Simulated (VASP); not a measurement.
Crystal: Sb.

```
Sb
1.0
     0.00000    3.49453    3.49453
     3.49453    0.00000    3.49453
     3.49453    3.49453    0.00000
Sb
2
Direct
  0.00000 0.00000 0.00000
  0.25000 0.25000 0.25000
```

This isn't the form of Sb at room conditions, which is rhombohedral.

Base run:

* Program: VASP 6.6.1
* Functional: PBE
* Potentials or basis: VASP PAW PBE potentials, release 64 (Sb)
* Cutoff: 520 eV
* k mesh: 10 × 10 × 10
* Occupations: fermi-dirac, width 0.05 eV
* Spin: no spin polarisation

Its results: band gap on the k mesh none (metal or under the smearing width); pressure 0.0 GPa.

Question: The run is repeated on the same cell with these changes: functional from PBE to r2SCAN; further incar settings from ALGO = Normal; EDIFF = 1e-06; NBANDS = 12 to ALGO = Normal; EDIFF = 1e-08; NBANDS = 12. What comes out?

Answer: Band gap on the k mesh none (metal or under the smearing width); pressure -0.6 GPa.

Caveats: the PAW data sets were made with another functional, which shifts forces and pressure a little (some runs).

Time and hardware: of two timed runs behind this (inputs of 2 atoms), the shorter took 56 s of wall time and the longer 4.3 min, on one MPI rank of Intel Xeon Platinum 8175M (Skylake/Cascade Lake). Among them: PBE single point, 56 s. Launch command: `mpirun -np 1 vasp_std > vasp.out`. The hosts were shared, so the times are rough.
